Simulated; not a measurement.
Input

```yaml
crystal:
  lattice:
    - [0.0, 1.5803365657, 1.5803365657]
    - [1.5803365657, 0.0, 1.5803365657]
    - [1.5803365657, 1.5803365657, 0.0]
  atoms:
    - { symbol: C, position: [0.0, 0.0, 0.0] }
hamiltonian:
  xc: blyp
  pseudopotentials:
    kind: paw
    paw:
      C: "pseudopotentials/C.paw"
basis:
  ecutwfc: 420
  fft_grid_basis: typed
kpoints:
  mp_grid: { grid: [19, 19, 19], shift: [0, 0, 0] }
magnetization:
  spin_polarized: false
scf:
  occupations: { method: fermi_dirac, width: 0.1 }
  lower_state_search: "off"
output:
  stress: true
```

Output

```
Engine: dft, aarch64-unknown-linux-gnu
Pseudopotentials: kind: paw
Pseudopotential: C, paw, valence charge 4, recommended cutoff 420 eV (normal) 
Functional definition: BLYP
  parameter beta = 0.0042
  parameter a = 0.04918
  parameter b = 0.132
  parameter c = 0.2533
  parameter d = 0.349
  exchange = b88_x(beta = beta)
  correlation = lyp_c(a = a, b = b, c = c, d = d)
Crystal: 1 atoms, lattice volume = 7.894 Å³
Basis set: ecut = 420 eV, 169 PW (Γ), exchange–correlation on 30×30×30 points (8 copies of the dense FFT grid, shifted against one another)
Bands: 6, of which v1, the nominal top of the filled ones, is band 2 counted from 1 (1 counted from 0)
Symmetry: 48 space group operations
Space group: Fm-3m (ITA 225), of the structure as read, at distance tolerance 2.0e-5 Å
k-points: 220 of 6859
Non-local potential: C, projectors of the file, l = 0: 2, l = 1: 2, l = 2: 1
PAW form: soft (Blöchl's): semilocal exchange-correlation on the pseudo side does not see the compensation charge
PAW frozen core: C, regenerated for the run's functional, and the local potential with it (the file was generated under x = pbe(κ = 0.804, μ = 0.2195149727645171), c = pbe(β = 0.06672455060314922))
PAW one-centre angular grid: C, 110 points (default); XC on 64 Gauss nodes
Initial density: superposition of atomic densities (neutral atoms: chi_scale 0, normalization atom), corrected by the library's trained network
Initial wavefunctions: pseudopotential atomic-orbital guess
Functional: x = b88, c = lyp
SCF iter   1: F=—  HF=-247.041397 eV  |F-HF|=—  |Δ(HF+E_count)|=         —  Δρ=1.98e-2  dr2=2.13e-2  ethr=1.77e-3  ⟨swp⟩=5.0  Hψ=10135  notcnv=0
SCF iter   2: F=—  HF=-247.033735 eV  |F-HF|=—  |Δ(HF+E_count)|=   7.66e-3  Δρ=5.96e-3  dr2=1.98e-3  ethr=5.33e-4  ⟨swp⟩=2.0  Hψ=3546  notcnv=0  defer=5
SCF iter   3: F=—  HF=-247.033006 eV  |F-HF|=—  |Δ(HF+E_count)|=   7.29e-4  Δρ=5.31e-4  dr2=1.38e-5  ethr=4.96e-5  ⟨swp⟩=2.0  Hψ=1716  notcnv=0  defer=5
SCF iter   4: F=—  HF=-247.033006 eV  |F-HF|=—  |Δ(HF+E_count)|=   5.59e-7  Δρ=1.94e-4  dr2=1.94e-6  ethr=3.46e-7  ⟨swp⟩=2.2  Hψ=1713  notcnv=0  defer=5
iter 5 did not close the SCF: its close was put off for the readings that it lacked (scf_convergence_deferred on its scf_iter line)
SCF iter   5: F=-247.033006 eV  HF=-247.033006 eV  |F-HF|=3.55e-8  |Δ(HF+E_count)|=   8.24e-7  Δρ=3.51e-5  dr2=6.36e-8  ethr=4.84e-8  ⟨swp⟩=2.0  Hψ=1702  notcnv=0  defer=5
SCF iter   6: F=-247.033006 eV  HF=-247.033006 eV  |F-HF|=1.25e-10  |Δ(HF+E_count)|=   2.67e-8  Δρ=2.11e-6  dr2=2.27e-10  ethr=1.59e-9  ⟨swp⟩=2.0  Hψ=4050  notcnv=0
SCF 1 converged in 6 iterations: F = -247.033006 eV  dr2 = 2.27e-10
SCF converged after 6 iterations
Free energy (F): -247.033006 eV
Harris-Foulkes:  -247.033006 eV  (|F-HF|=1.25e-10)
Internal energy: -247.021674 eV  (E = F + TS)
E sigma→0 (E₀):  -247.027340 eV
Entropy (-TS):   -0.011331 eV (-11.331 meV/atom)
Fermi energy:    9.510917 eV
--- Per-component energies (eV) ---
  E_band       = 11.227616
  E_kinetic    = 76.826729
  E_local      = -49.812935  (includes V_loc(G=0)·N_el)
  E_nonlocal   = 29.928725
  E_hartree    = 6.838487
  E_xc         = -44.823436
  E_vxc        = -55.101503  (∫ρ·V_xc dr)
  E_paw        = -98.876271  (= ΣΔE_a)
  E_vpaw       = -4.290441  (= ΣTr[D̂ρ^β])
  E_aug_tail   = 0.000001  (compensation charges beyond the density's cutoff)
  E_ewald      = -167.104628
  E_core_change = 0.001654  (= ΣΔE_core)
  E_smearing   = -0.011331  (= −TS)
  E_closure    = 0.000000  (closes the sum)
  Σ components = -247.033006   (vs F -247.033006, Δ=0.00e0)
--- Stress (GPa, compression-positive) ---
        5.068463       0.000000      -0.000000
       -0.000000       5.068463       0.000000
        0.000000      -0.000000       5.068463
  P = ⅓ Tr σ = 5.0685 GPa (50.685 kbar)
```

Run time: the BLYP equation of state behind this needed 0.54 s of wall time on 2 threads of Arm Neoverse V2. The host was shared with other jobs. The program was a development build.
